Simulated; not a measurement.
Input

```yaml
crystal:
  lattice:
    - [-1.4636513664, 1.4636513664, 1.4636513664]
    - [1.4636513664, -1.4636513664, 1.4636513664]
    - [1.4636513664, 1.4636513664, -1.4636513664]
  atoms:
    - { symbol: V, position: [0.0, 0.0, 0.0] }
hamiltonian:
  xc: lda
  pseudopotentials:
    kind: paw
    paw:
      V: "pseudopotentials/V.paw"
basis:
  ecutwfc: 420
  fft_grid_basis: typed
kpoints:
  mp_grid: { grid: [15, 15, 15], shift: [0, 0, 0] }
magnetization:
  spin_polarized: false
scf:
  occupations: { method: methfessel_paxton, width: 0.1 }
  lower_state_search: "off"
output:
  stress: true
  write_density: true
  write_potential: true
  elf: true
  volumetric_format: npy
```

and its output:

```
Warning: the record states the generating functional pbe (its physics header spells it `PBE`), which answers neither for hamiltonian.xc's functional nor for the lda family's — results may be inconsistent (PPs are generated against a specific XC)
Engine: dft, aarch64-unknown-linux-gnu
Pseudopotentials: kind: paw
Pseudopotential: V, paw, valence charge 13, recommended cutoff 420 eV (normal) 
Functional definition: SPW92
  exchange = slater_x
  correlation = pw_c
Crystal: 1 atoms, lattice volume = 12.542 Å³
Basis set: ecut = 420 eV, 225 PW (Γ)
Bands: 11, of which v1, the nominal top of the filled ones, is band 7 counted from 1 (6 counted from 0)
Symmetry: 48 space group operations
Space group: Im-3m (ITA 229), of the structure as read, at distance tolerance 2.3e-5 Å
k-points: 120 of 3375
Non-local potential: V, projectors of the file, l = 0: 3, l = 1: 2, l = 2: 3, l = 3: 1
PAW form: soft (Blöchl's): semilocal exchange-correlation on the pseudo side does not see the compensation charge
PAW frozen core: V, regenerated for the run's functional, and the local potential with it (the file was generated under x = pbe(κ = 0.804, μ = 0.2195149727645171), c = pbe(β = 0.06672455060314922))
PAW one-centre angular grid: V, 590 points (default); XC on 64 Gauss nodes
Initial density: superposition of atomic densities (neutral atoms: chi_scale 0, normalization atom), corrected by the library's trained network
Initial wavefunctions: pseudopotential atomic-orbital guess
Functional: x = slater, c = lda
SCF iter   1: F=—  HF=-2860.461832 eV  |F-HF|=—  |Δ(HF+E_count)|=         —  Δρ=9.41e-3  dr2=2.56e-3  ethr=1.77e-3  ⟨swp⟩=4.1  Hψ=6647  notcnv=0
SCF iter   2: F=—  HF=-2860.461354 eV  |F-HF|=—  |Δ(HF+E_count)|=   4.78e-4  S|Δr|=    0.00e0  Δρ=4.28e-3  dr2=5.67e-4  ethr=1.97e-5  ⟨swp⟩=1.0  Hψ=2280  notcnv=0
SCF iter   3: F=—  HF=-2860.461366 eV  |F-HF|=—  |Δ(HF+E_count)|=   1.21e-5  S|Δr|=    0.00e0  Δρ=1.90e-3  dr2=2.95e-4  ethr=4.36e-6  ⟨swp⟩=2.6  Hψ=1899  notcnv=0
SCF iter   4: F=—  HF=-2860.461267 eV  |F-HF|=—  |Δ(HF+E_count)|=   9.96e-5  S|Δr|=    0.00e0  Δρ=7.00e-5  dr2=1.09e-7  ethr=2.27e-6  ⟨swp⟩=2.9  Hψ=2097  notcnv=0
SCF iter   5: F=—  HF=-2860.461263 eV  |F-HF|=—  |Δ(HF+E_count)|=   3.40e-6  S|Δr|=    0.00e0  Δρ=1.55e-5  dr2=5.88e-9  ethr=7.69e-10  ⟨swp⟩=7.1  Hψ=7238  notcnv=0
SCF iter   6: F=-2860.461263 eV  HF=-2860.461263 eV  |F-HF|=2.82e-11  |Δ(HF+E_count)|=  8.93e-10  S|Δr|=    0.00e0  Δρ=7.48e-7  dr2=3.99e-11  ethr=4.52e-11  ⟨swp⟩=4.0  Hψ=4976  notcnv=0
SCF 1 converged in 6 iterations: F = -2860.461263 eV  dr2 = 3.99e-11
SCF converged after 6 iterations
Stability not checked: this state was not tested for a lower state beside it, because cold or Methfessel-Paxton smearing, or corrected tetrahedra, fill the levels in a way that the test cannot read (fill_not_monotonic; see scf.lower_state_search)
Free energy (F): -2860.461263 eV
Harris-Foulkes:  -2860.461263 eV  (|F-HF|=2.82e-11)
Internal energy: -2860.463072 eV  (E = F + TS)
E sigma→0 (E₀):  -2860.461716 eV
Entropy (-TS):   0.001809 eV (1.809 meV/atom)
Fermi energy:    17.592265 eV
--- Per-component energies (eV) ---
  E_band       = -127.078306
  E_kinetic    = 338.334569
  E_local      = -848.046299  (includes V_loc(G=0)·N_el)
  E_nonlocal   = -40.399206
  E_hartree    = 394.115379
  E_xc         = -130.081348
  E_vxc        = -165.863229  (∫ρ·V_xc dr)
  E_paw        = -1062.039608  (= ΣΔE_a)
  E_vpaw       = -199.334911  (= ΣTr[D̂ρ^β])
  E_aug_tail   = 0.000252  (compensation charges beyond the density's cutoff)
  E_ewald      = -1512.692962
  E_core_change = 0.346150  (= ΣΔE_core)
  E_smearing   = 0.001809  (= −TS)
  E_closure    = -0.000000  (closes the sum)
  Σ components = -2860.461263   (vs F -2860.461263, Δ=0.00e0)
--- Stress (GPa, compression-positive) ---
       -0.306116      -0.000000      -0.000000
       -0.000000      -0.306116      -0.000000
       -0.000000      -0.000000      -0.306116
  P = ⅓ Tr σ = -0.3061 GPa (-3.061 kbar)
--- Band table (eV; the first three rows and the last of 120) ---
  k-point 0: bands = ["-45.4145", "-18.8886", "-18.8886", "-18.8886", "10.9453", "18.0005", "18.0005", "18.0005", "20.1873", "20.1873", "38.7927"]
  k-point 1: bands = ["-45.4029", "-18.9411", "-18.9044", "-18.8891", "11.1371", "17.9156", "17.9828", "18.1430", "20.0890", "20.1929", "38.5092"]
  k-point 2: bands = ["-45.3702", "-19.0882", "-18.9487", "-18.8904", "11.6859", "17.6826", "17.8936", "18.5579", "19.8920", "20.2144", "37.6299"]
  k-point 119: bands = ["-44.9616", "-19.6690", "-19.6587", "-19.6587", "14.2991", "14.3087", "21.5346", "21.5346", "21.6455", "28.1245", "28.7723"]
```

Launched by

```sh
dft run input.yaml --threads 2 --pin off --max-ram 5120MiB --backend cpu --events-out ev --progress --plain --runs-dir out
```

On 2 threads of Arm Neoverse V2 (shared host) this took about 0.8 s of wall time and 1.4 s of CPU time, with 0.27 GiB at the peak.
